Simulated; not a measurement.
Theory: DFT PBE, scalar-relativistic, plane waves, PAW. Cutoff 420 eV, Γ-centred meshes of about 0.25 Å⁻¹ or finer for metals and 0.3 Å⁻¹ for insulators (2π included), Gaussian smearing. No spin polarisation.

These are static total energies at zero pressure.

Two forms of Cd2Te were relaxed alike.

A.

```cif
data_structure
_symmetry_space_group_name_H-M 'R3m:H'
_symmetry_Int_Tables_number 160
_cell_length_a 4.3583
_cell_length_b 4.3583
_cell_length_c 15.9846
_cell_angle_alpha 90.000
_cell_angle_beta 90.000
_cell_angle_gamma 120.000
_cell_volume 262.95
loop_
_atom_site_label
_atom_site_type_symbol
_atom_site_symmetry_multiplicity
_atom_site_Wyckoff_symbol
_atom_site_fract_x
_atom_site_fract_y
_atom_site_fract_z
_atom_site_occupancy
Cd1 Cd 3 a 0.33333 0.66667 0.05505 1
Cd2 Cd 3 a 0.33333 0.66667 0.27688 1
Te1 Te 3 a 0.66667 0.33333 0.16774 1
```

B.

```cif
data_structure
_symmetry_space_group_name_H-M 'R-3m:H'
_symmetry_Int_Tables_number 166
_cell_length_a 4.4330
_cell_length_b 4.4330
_cell_length_c 15.5640
_cell_angle_alpha 90.000
_cell_angle_beta 90.000
_cell_angle_gamma 120.000
_cell_volume 264.88
loop_
_atom_site_label
_atom_site_type_symbol
_atom_site_symmetry_multiplicity
_atom_site_Wyckoff_symbol
_atom_site_fract_x
_atom_site_fract_y
_atom_site_fract_z
_atom_site_occupancy
Cd1 Cd 6 c 0.33333 0.66667 0.88831 1
Te1 Te 3 a 0.00000 0.00000 0.00000 1
```

Question: Which placement of the atoms is lower in energy, and by how much?

Answer: A is lower, by 9 meV/atom. The two share one framework of sites and differ in which element sits where. A has space group R3m (No. 160), 29.2 Å³/atom and no gap on its mesh; B has space group R-3m (No. 166), 29.4 Å³/atom and no gap. Counting Te atoms around Cd (those within 1.25 times the shortest such distance or 1.15 times the sum of covalent radii; a plus sign parts nearer from farther groups; a slash parts the counts of unlike sites), A has Cd 3/3+1 and B has Cd 3+1. In A, Cd on its first site is surrounded by 3 Cd at 3.08 Å, 3 Te at 3.09 Å and 1 Cd at 3.55 Å; around Cd on its second site lie 3 Te at 3.06 Å, 3 Cd at 3.08 Å, 1 Cd at 3.55 Å and 1 Te at 3.58 Å; Te has 6 Cd at 3.06–3.09 Å and 1 Cd at 3.58 Å. In B, Cd has 3 Cd at 3.08 Å, 3 Te at 3.09 Å and 1 Te at 3.45 Å; Te is surrounded by 6 Cd at 3.09 Å and 2 Cd at 3.45 Å. Both come from trial cells of a structure search, whose lowest cell (anti-cadmium iodide type, P-3m1, 28.5 Å³/atom) lies 43 meV/atom below the lower of the two.

For metals, differences of a few meV/atom aren't resolved. These runs have no spin–orbit coupling, which can matter for Te. Cells relaxed within their symmetry can be saddle points.

Time and hardware: 3 of the runs behind this (PBE cell relaxation; inputs of 3 atoms) took 72 s to 3 min of wall time each, on one thread of Intel Xeon at 2.7 GHz. Launch command: `dft run input.yaml --threads 1 --pin off --max-ram 2560MiB --backend cpu --events-out ev --progress --plain --runs-dir out`. The hosts were shared with other jobs. The program was a development build.
